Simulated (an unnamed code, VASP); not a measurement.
Two plane-wave programs on ZrO2

The input INCAR:

```
SYSTEM = ZrO2
PREC     = Accurate       ! precision mode
ENCUT    = 600            ! plane-wave cutoff, eV
EDIFF    = 1E-7           ! SCF threshold, eV
ISMEAR   = 0              ! smearing method
SIGMA    = 0.02           ! smearing width, eV
LREAL    = .False.        ! projectors in reciprocal space
LASPH    = .True.         ! aspherical terms in the spheres
NELM     = 60             ! most SCF steps
ALGO     = Normal         ! electronic algorithm
ISIF     = 3              ! what is computed and relaxed
LWAVE    = .False.        ! write WAVECAR
LCHARG   = .False.        ! write CHGCAR
GGA      = PE             ! functional
IVDW     = 12             ! dispersion correction
IBRION   = 2              ! ionic algorithm
NSW      = 100            ! ionic steps
EDIFFG   = -0.01          ! ionic threshold
```

The input KPOINTS:

```
Automatic mesh
0
Gamma
  12 12 12
  0 0 0
```

POSCAR

```
ZrO2
1.0
    1.6306588560      0.9414613295      4.9979909990
   -1.6306588560      0.9414613295      4.9979909990
    0.0000000000     -1.8829226589      4.9979909990
Zr O
1 2
Direct
    0.0000000000      0.0000000000      0.0000000000
    0.3978137478      0.3978137478      0.3978137478
    0.6021862522      0.6021862522      0.6021862522
```

Input for the unnamed code:

```yaml
crystal:
  lattice:
    - [1.630658856, 0.9414613295, 4.997990999]
    - [-1.630658856, 0.9414613295, 4.997990999]
    - [0.0, -1.8829226589, 4.997990999]
  atoms:
    - { symbol: Zr, position: [0.0, 0.0, 0.0] }
    - { symbol: O, position: [0.3978137478, 0.3978137478, 0.3978137478] }
    - { symbol: O, position: [0.6021862522, 0.6021862522, 0.6021862522] }
basis:
  ecutwfc: 420
kpoints:
  mp_grid: { grid: [12, 12, 12] }
hamiltonian:
  xc: pbe
  dispersion: d3bj
scf:
  occupations: { method: gaussian, width: 0.02 }
output:
  forces: true
  stress: true
  eigenvalues: true
relax:
  adjacent_minimum: "off"
  f_tol: 0.01
  max_steps: 80
  cell: { stress_tol: 0.05 }
```

Alike in both runs: task relaxation of cell and atoms; functional PBE; dispersion D3(BJ); k mesh 12 × 12 × 12; occupations gaussian, width 0.02 eV; no spin polarisation.

```csv
,VASP,unnamed code
version,VASP 6.6.1,unnamed code
potentials or method,"VASP PAW PBE potentials, release 64 (Zr_sv, O)","scalar-relativistic, plane waves, PAW"
plane-wave cutoff (eV),600,420
valence electrons in the cell,24,24
```

The unnamed code gave:

```
gap on the k mesh at the Fermi level, each at its own relaxed structure (eV) : 4.24
relaxed volume (Å³/atom)                                                     : 15.40
relaxed cell length with the largest relative difference (Å)                 : 5.359
```

Task: Which values does VASP return?

Result: gap on the k mesh at the Fermi level, each at its own relaxed structure (eV): 4.22; relaxed volume (Å³/atom): 15.35; relaxed cell length with the largest relative difference (Å): 5.339.

A k mesh can miss the band edges.

Cost of the runs:

|  | unnamed code | VASP |
| --- | --- | --- |
| wall time | 31 s | not given |
| run on | 1 thread | 1 core |
| processor | Arm Neoverse V2 | Intel Xeon 6975P-C (Granite Rapids) |
| launch command | `dft run input.yaml --threads 1 --pin off --max-ram 2048MiB --backend cpu --events-out ev --progress --plain --runs-dir out` | `mpirun -np 1 vasp_std > vasp.out` |

Each run was timed once on a shared host, so it is rough. The unnamed code's time covers its whole relaxation, of 4 steps. The unnamed code was a development build. These times show the scale of the cost.
